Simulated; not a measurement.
## What a trial cell of ZnSe₇ relaxes into

Level of theory: DFT PBE, scalar-relativistic, plane waves, PAW. Cutoff 420 eV, Gaussian smearing, Γ-centred meshes. Cell and atoms relax first on a coarse mesh, the cell is then made exact in the group found at 0.06 to 0.08 Å, and last on a converged mesh; the steps can't lower the symmetry of their start. No spin polarisation.

This trial cell of ZnSe₇ was written down by chemical analogy (P3m1, No. 156). Its size is a guess.

```cif
data_structure
_symmetry_space_group_name_H-M 'P 1'
_symmetry_Int_Tables_number 1
_cell_length_a 4.0000
_cell_length_b 4.0000
_cell_length_c 14.6000
_cell_angle_alpha 90.000
_cell_angle_beta 90.000
_cell_angle_gamma 120.000
_cell_volume 202.30
loop_
_atom_site_label
_atom_site_type_symbol
_atom_site_fract_x
_atom_site_fract_y
_atom_site_fract_z
_atom_site_occupancy
Zn1 Zn 0.00000 0.00000 0.16800 1
Se1 Se 0.00000 0.00000 0.00000 1
Se2 Se 0.33333 0.66667 0.22600 1
Se3 Se 0.33333 0.66667 0.87100 1
Se4 Se 0.00000 0.00000 0.48400 1
Se5 Se 0.33333 0.66667 0.61300 1
Se6 Se 0.66667 0.33333 0.35500 1
Se7 Se 0.66667 0.33333 0.74200 1
```

The zero of energy is the elements' standard structures at the same level; no fitted shifts are applied.

**Question.** What does it relax into?

**Answer.** The symmetry stays P3m1 (No. 156). The volume per atom grows by 1.6 %, from 25.3 to 25.7 Å³. The shortest distance goes from 2.45 Å (Zn–Se) to 2.37 Å (Zn–Se). The ratio c/a of the conventional cell changes by a factor of 1.12. Conventional cell: a = 3.867 Å, c = 15.877 Å. Zn has 3 Se at 2.37 Å and 1 Se at 2.67 Å; around Se on its first site lie 1 Zn at 2.67 Å and 3 Se at 2.71 Å; Se on its second site is surrounded by 3 Zn at 2.37 Å; around Se on its third site lie 6 Se at 2.70–2.71 Å; Se on its fourth site has 6 Se at 2.70–2.71 Å; 3 more sites not described.

```cif
data_structure
_symmetry_space_group_name_H-M 'P 1'
_symmetry_Int_Tables_number 1
_cell_length_a 3.8668
_cell_length_b 3.8668
_cell_length_c 15.8769
_cell_angle_alpha 90.000
_cell_angle_beta 90.000
_cell_angle_gamma 120.000
_cell_volume 205.59
loop_
_atom_site_label
_atom_site_type_symbol
_atom_site_fract_x
_atom_site_fract_y
_atom_site_fract_z
_atom_site_occupancy
Zn1 Zn 0.00000 0.00000 0.14257 1
Se1 Se 0.00000 0.00000 0.97448 1
Se2 Se 0.33333 0.66667 0.19324 1
Se3 Se 0.33333 0.66667 0.87725 1
Se4 Se 0.00000 0.00000 0.49620 1
Se5 Se 0.33333 0.66667 0.59299 1
Se6 Se 0.66667 0.33333 0.40080 1
Se7 Se 0.66667 0.33333 0.78147 1
```

**Question.** How does it come out in energy, and is it a metal?

**Answer.**

- Energy over the elements: +0.01 eV/atom
- Gap on the 12×12×2 mesh of the 8-atom cell: 0 eV (the bands overlap slightly)

The formation energy is too near zero to say whether this cell lies below the elements.

The last run used Gaussian smearing of 0.10 eV. No dispersion correction is applied, so the spacing and binding between layers, chains or molecules are poorly described. The zero gap may come from the functional, which often closes small gaps, or the cell may be a true semimetal. The reference form of Se is held partly by dispersion forces, which this level lacks. A later test with randomly moved atoms came back to the same energy, though modes that don't fit the test's cell weren't probed.

Of two of the runs behind this (PBE cell relaxation; inputs of 8 atoms), the shorter took 94 s of wall time and the longer 4.7 min, on one thread of Intel Xeon Platinum 8375C (Ice Lake). Launch command: `dft run input.yaml --threads 1 --pin off --max-ram 2560MiB --backend cpu --events-out ev --progress --plain --runs-dir out`. The hosts were shared, and the program was a development build.
